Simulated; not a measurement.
Computed with DFT PBE, scalar-relativistic, plane waves, PAW. Settings: cutoff 420 eV, Γ-centred meshes spaced at most about 0.3 Å⁻¹, and about 0.25 Å⁻¹ or finer for metals (2π included), Gaussian smearing. No spin polarisation.

These are static total energies at zero pressure.

Compare these two cells of AlInAsP₃, each relaxed at this level.

A.

```
Al In P As
1.0
     5.46704    0.00000    0.00000
    -2.73352    4.73460    0.00000
     0.00000    0.00000    5.16169
Al In P As
1 1 3 1
Cartesian
  2.7335 1.5782 0.0000
  0.0000 0.0000 0.0000
  1.1045 3.7941 2.5808
  -1.1045 3.7941 2.5808
  0.0000 1.8810 2.5808
  0.0000 3.1564 0.0000
```

B.

```
Al In P As
1.0
     6.36633    0.00000    0.00000
    -3.18317    5.51340    0.00000
     0.00000    0.00000    3.82178
Al In P As
1 1 3 1
Direct
  0.00000 0.00000 0.00000
  0.33333 0.66667 0.00000
  0.97895 0.48947 0.50000
  0.51053 0.48947 0.50000
  0.51053 0.02105 0.50000
  0.66667 0.33333 0.00000
```

Question: Which would you expect to be lower, and how large is the difference?

Answer: A is lower, by 215 meV/atom. A has space group P-6m2 (No. 187), 22.3 Å³/atom and no gap on its mesh; B has space group P-6m2 (No. 187), 22.4 Å³/atom and no gap. The shortest distance is 2.21 Å (P–P) in A and 2.57 Å (As–P) in B. A holds P–P units of three or more atoms (shortest 2.21 Å); in B the shortest P–P distance is 2.98 Å. Even the lower one lies +0.45 eV/atom against the reference forms of the elements (uncorrected), so neither is stable at this level. In A, Al is surrounded by 3 As at 3.16 Å and 3 In at 3.16 Å; In is surrounded by 3 Al at 3.16 Å, 3 As at 3.16 Å and 6 P at 3.19 Å; P has 2 P at 2.21 Å, 2 As at 2.88 Å and 2 In at 3.19 Å; As is surrounded by 6 P at 2.88 Å, 3 Al at 3.16 Å and 3 In at 3.16 Å. In B, around Al lie 3 As at 3.68 Å, 3 In at 3.68 Å, 12 P at 3.71 Å and 2 Al at 3.82 Å; around In lie 6 P at 2.73 Å, 3 Al at 3.68 Å and 3 As at 3.68 Å; P is surrounded by 2 As at 2.57 Å, 2 In at 2.73 Å, 2 P at 2.98 Å, 2 P at 3.38 Å and 4 Al at 3.71 Å; As is surrounded by 6 P at 2.57 Å, 3 Al at 3.68 Å and 3 In at 3.68 Å. Both come from invented guesses. The lowest form computed isn't among them: it has space group P4mm (No. 99), 19.9 Å³/atom and lies 256 meV/atom below the best shown.

Cells relaxed within their symmetry can be saddle points. Some candidate types were left out of the draw beforehand, so a known form may be missing.
